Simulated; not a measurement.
All numbers below come from DFT PBE, scalar-relativistic, plane waves, PAW. Settings: cutoff 420 eV, Γ-centred meshes spaced at most about 0.3 Å⁻¹, and about 0.25 Å⁻¹ or finer for metals (2π included), Gaussian smearing. Collinear spin in cells that started with moments and kept them past the coarse steps, no spin elsewhere.

Temperature and zero-point effects are left out. All come from trial cells, and lower structures may exist.

Question: These unrelaxed guesses for Ta3TiN4 are each relaxed within their symmetry. Order them by the energy at which they end, lowest first.
A.

```cif
data_structure
_symmetry_space_group_name_H-M 'P-6m2'
_symmetry_Int_Tables_number 187
_cell_length_a 3.1444
_cell_length_b 3.1444
_cell_length_c 12.3420
_cell_angle_alpha 90.000
_cell_angle_beta 90.000
_cell_angle_gamma 120.000
_cell_volume 105.68
loop_
_atom_site_label
_atom_site_type_symbol
_atom_site_symmetry_multiplicity
_atom_site_Wyckoff_symbol
_atom_site_fract_x
_atom_site_fract_y
_atom_site_fract_z
_atom_site_occupancy
Ti1 Ti 1 b 0.00000 0.00000 0.50000 1
Ta1 Ta 1 a 0.00000 0.00000 0.00000 1
Ta2 Ta 2 g 0.00000 0.00000 0.25000 1
N1 N 2 i 0.66667 0.33333 0.87500 1
N2 N 2 i 0.66667 0.33333 0.37500 1
```

B.

```cif
data_structure
_symmetry_space_group_name_H-M 'Pm-3m'
_symmetry_Int_Tables_number 221
_cell_length_a 4.7278
_cell_length_b 4.7278
_cell_length_c 4.7278
_cell_angle_alpha 90.000
_cell_angle_beta 90.000
_cell_angle_gamma 90.000
_cell_volume 105.68
loop_
_atom_site_label
_atom_site_type_symbol
_atom_site_symmetry_multiplicity
_atom_site_Wyckoff_symbol
_atom_site_fract_x
_atom_site_fract_y
_atom_site_fract_z
_atom_site_occupancy
Ti1 Ti 1 b 0.50000 0.50000 0.50000 1
Ta1 Ta 3 d 0.50000 0.00000 0.00000 1
N1 N 3 c 0.00000 0.50000 0.50000 1
N2 N 1 a 0.00000 0.00000 0.00000 1
```

Answer: A (ends in P-6m2, 0 meV/atom), B (ends in Pm-3m, 122 meV/atom).

These runs have no spin–orbit coupling, which can matter for Ta. Cells relaxed within their symmetry can be saddle points. Some structure types and database cells were kept out of the candidates from the start, so a known form may be missing.

Cost: of two of the runs behind this (PBE cell relaxation; inputs of 8 atoms), the shorter needed 53 s of wall time and the longer 10 min, on one thread of AMD EPYC (Zen 3). Launch command: `dft run input.yaml --threads 1 --pin off --max-ram 2560MiB --backend cpu --events-out ev --progress --plain --runs-dir out`. The hosts were shared, and the program was a development build.
